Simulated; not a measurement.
Input and command of a calculation (plane waves; scalar-relativistic PAW potentials unless the input names others):

```yaml
crystal:
  lattice:
    - [5.0600023955, 0.0, 0.0]
    - [0.0, 5.0600023955, 0.0]
    - [0.0, 0.0, 5.0600023955]
  atoms:
    - { symbol: La, position: [0.0, 0.5, 0.5] }
    - { symbol: La, position: [0.5, 0.5, 0.0] }
    - { symbol: La, position: [0.5, 0.0, 0.5] }
    - { symbol: Tl, position: [0.0, 0.0, 0.0] }
basis:
  ecutwfc: 420
kpoints:
  mp_grid: { grid: [8, 8, 8] }
hamiltonian:
  xc: pbe
scf:
  occupations: { method: gaussian, width: 0.1 }
  convergence: { dr2_threshold: 1.0e-06 }
output:
  forces: true
  eigenvalues: true
  stress: true
relax:
  adjacent_minimum: "off"
  f_tol: 0.005
  max_steps: 80
  cell: { stress_tol: 0.05 }
```

```bash
dft run input.yaml --threads 2 --pin off --max-ram 5632MiB --backend cpu --events-out ev --progress --plain --runs-dir out
```

Abridged log:
```
Warning: scf.convergence.dr2_threshold = 1e-6 eV is looser than this run's default, which is 1e-7 eV or tighter. The error in the forces grows as the threshold's square root, so leave the key out unless less accurate forces are enough
Warning: relax.cell: scf.convergence.dr2_threshold = 1e-6 eV is looser than the 4e-10 eV advised for a relaxation that steers and ends on the stress (1e-10 eV for each atom of the cell: 4). ...
Basis set: ecut = 420 eV, 2517 PW (Γ), exchange–correlation on 72×72×72 points (8 copies of the dense FFT grid, shifted against one another)
Bands: 28, of which v1, the nominal top of the filled ones, is band 23 counted from 1 (22 counted from 0)
Symmetry: 48 space group operations
k-points: 35 of 512
SCF iter   1: F=—  HF=-30195.422186 eV  |F-HF|=—  |Δ(HF+E_count)|=         —  Δρ=3.90e-3  dr2=5.10e-2  ethr=1.77e-3  ⟨swp⟩=5.4  Hψ=4458  notcnv=0
SCF iter   2: F=—  HF=-30195.413691 eV  |F-HF|=—  |Δ(HF+E_count)|=   8.49e-3  Δρ=2.55e-3  dr2=2.30e-2  ethr=1.11e-4  ⟨swp⟩=1.2  Hψ=1291  notcnv=0
SCF iter   3: F=—  HF=-30195.408610 eV  |F-HF|=—  |Δ(HF+E_count)|=   5.08e-3  Δρ=5.05e-4  dr2=2.94e-4  ethr=5.00e-5  ⟨swp⟩=2.2  Hψ=1487  notcnv=0  defer=1
SCF iter   4: F=—  HF=-30195.408678 eV  |F-HF|=—  |Δ(HF+E_count)|=   6.81e-5  Δρ=1.19e-4  dr2=2.36e-5  ethr=6.39e-7  ⟨swp⟩=2.1  Hψ=1622  notcnv=0  defer=1
SCF iter   5: F=—  HF=-30195.408680 eV  |F-HF|=—  |Δ(HF+E_count)|=   2.56e-6  Δρ=3.43e-5  dr2=1.43e-6  ethr=5.14e-8  ⟨swp⟩=2.6  Hψ=1793  notcnv=0
SCF iter   6: F=-30195.408680 eV  HF=-30195.408680 eV  |F-HF|=9.17e-9  |Δ(HF+E_count)|=   2.64e-7  Δρ=6.31e-6  dr2=3.56e-8  ethr=2.17e-9  ⟨swp⟩=9.5  Hψ=4591  notcnv=0
SCF 1 converged in 6 iterations: F = -30195.408680 eV  dr2 = 3.56e-8
relax step   1: F+E_penalty+E_count = -30195.40868043 eV  Δ(F+E_penalty+E_count) = +0.000e0 eV  max|allowed force component| = 1.072e-29 eV/Å  Δτ_max = 0.0000 Å  P = +0.542 GPa  Ω = 129.554 Å³  (6 SCF iters, accepted)
Crystal: 4 atoms, lattice volume = 131.477 Å³
Basis set: ecut = 420 eV, 2553 PW (Γ), exchange–correlation on 72×72×72 points (8 copies of the dense FFT grid, shifted against one another)
Initial density: handed on by an earlier stage of this run
Initial wavefunctions: those handed on with the density
SCF iter   1: F=—  HF=-30195.412376 eV  |F-HF|=—  |Δ(HF+E_count)|=         —  Δρ=8.77e-4  dr2=3.08e-3  ethr=6.53e-6  ⟨swp⟩=2.0  Hψ=6903  notcnv=0
SCF iter   2: F=—  HF=-30195.411750 eV  |F-HF|=—  |Δ(HF+E_count)|=   6.26e-4  Δρ=4.91e-4  dr2=1.02e-3  ethr=6.53e-6  ⟨swp⟩=2.0  Hψ=1019  notcnv=0
SCF iter   3: F=—  HF=-30195.411451 eV  |F-HF|=—  |Δ(HF+E_count)|=   2.99e-4  Δρ=6.71e-5  dr2=1.23e-5  ethr=2.22e-6  ⟨swp⟩=2.3  Hψ=1356  notcnv=0
SCF iter   4: F=—  HF=-30195.411535 eV  |F-HF|=—  |Δ(HF+E_count)|=   8.33e-5  Δρ=1.93e-5  dr2=4.42e-7  ethr=2.17e-9  ⟨swp⟩=9.7  Hψ=6125  notcnv=0
SCF iter   5: F=-30195.411535 eV  HF=-30195.411535 eV  |F-HF|=1.05e-8  |Δ(HF+E_count)|=   3.29e-8  Δρ=3.71e-6  dr2=3.25e-8  ethr=9.61e-10  ⟨swp⟩=2.1  Hψ=3235  notcnv=0
SCF 2 converged in 5 iterations: F = -30195.411535 eV  dr2 = 3.25e-8
relax step   2: F+E_penalty+E_count = -30195.41153458 eV  Δ(F+E_penalty+E_count) = -2.854e-3 eV  max|allowed force component| = 2.514e-30 eV/Å  Δτ_max = 0.0000 Å  P = -0.031 GPa  Ω = 131.477 Å³  energy of the carried Pulay correction = -1.695e-4 eV  (5 SCF iters, accepted)
Initial wavefunctions: pseudopotential atomic-orbital guess (no wavefunctions were taken with the density)
SCF iter   1: F=—  HF=-30195.411615 eV  |F-HF|=—  |Δ(HF+E_count)|=         —  Δρ=1.40e-5  dr2=8.08e-8  ethr=1.76e-7  ⟨swp⟩=4.1  Hψ=7460  notcnv=0
SCF iter   2: F=-30195.411701 eV  HF=-30195.411701 eV  |F-HF|=4.25e-8  |Δ(HF+E_count)|=   8.54e-5  Δρ=7.15e-6  dr2=2.31e-8  ethr=1.76e-10  ⟨swp⟩=8.5  Hψ=4600  notcnv=0
SCF 3 converged in 2 iterations: F = -30195.411701 eV  dr2 = 2.31e-8
SCF converged after 2 iterations
Free energy (F): -30195.411701 eV
Harris-Foulkes:  -30195.411701 eV  (|F-HF|=4.25e-8)
Internal energy: -30195.376813 eV  (E = F + TS)
E sigma→0 (E₀):  -30195.394257 eV
Entropy (-TS):   -0.034888 eV (-8.722 meV/atom)
Fermi energy:    11.677796 eV
--- Forces (eV/Å), atoms counted from 1 ---
  atom   1  La     0.00000000     0.00000000     0.00000000
  atom   2  La     0.00000000     0.00000000     0.00000000
  atom   3  La     0.00000000     0.00000000     0.00000000
  atom   4  Tl     0.00000000     0.00000000     0.00000000
--- Stress (GPa, compression-positive) ---
       -0.031423       0.000000       0.000000
        0.000000      -0.031423       0.000000
        0.000000       0.000000      -0.031423
  P = ⅓ Tr σ = -0.0314 GPa (-0.314 kbar)
--- Relaxed structure (2 steps of the walk, 2 accepted, 1 SCFs on fresh bases) ---
  F+E_penalty+E_count = -30195.41170067 eV   max|allowed force component| = 3.336e-30 eV/Å   (the final SCF, on the basis selected at the relaxed cell)
  cell:  # Å, volume = 131.4768 Å³
    - [5.08490691, 0.0, 0.0]
    - [0.0, 5.08490691, 0.0]
    - [0.0, 0.0, 5.08490691]
  atoms:
    - { symbol: La, position: [0.0, 0.5, 0.5] }
    - { symbol: La, position: [0.5, 0.5, 0.0] }
    - { symbol: La, position: [0.5, 0.0, 0.5] }
    - { symbol: Tl, position: [0.0, 0.0, 0.0] }
```

Apart from outputs and empty bands, the input differs from a reference run on usual settings in scf.convergence.dr2_threshold: left out → 1e-06. The reference, at the same start, gave pressure -0.03 GPa, largest force 0.000 eV/Å, no gap on the mesh. This run converged in 13 SCF iterations with the reference's energy to 0.01 meV/atom, pressure -0.03 GPa, largest force 0.000 eV/Å, no gap on the mesh.

Spin-orbit coupling is left out, which matters for the bands of heavy elements. The antiAuCu3 structure is a prototype's; whether La3Tl takes it wasn't checked.

Time: 16 s on 2 threads of Arm Neoverse V1, on a shared host, peak memory 0.47 GiB.
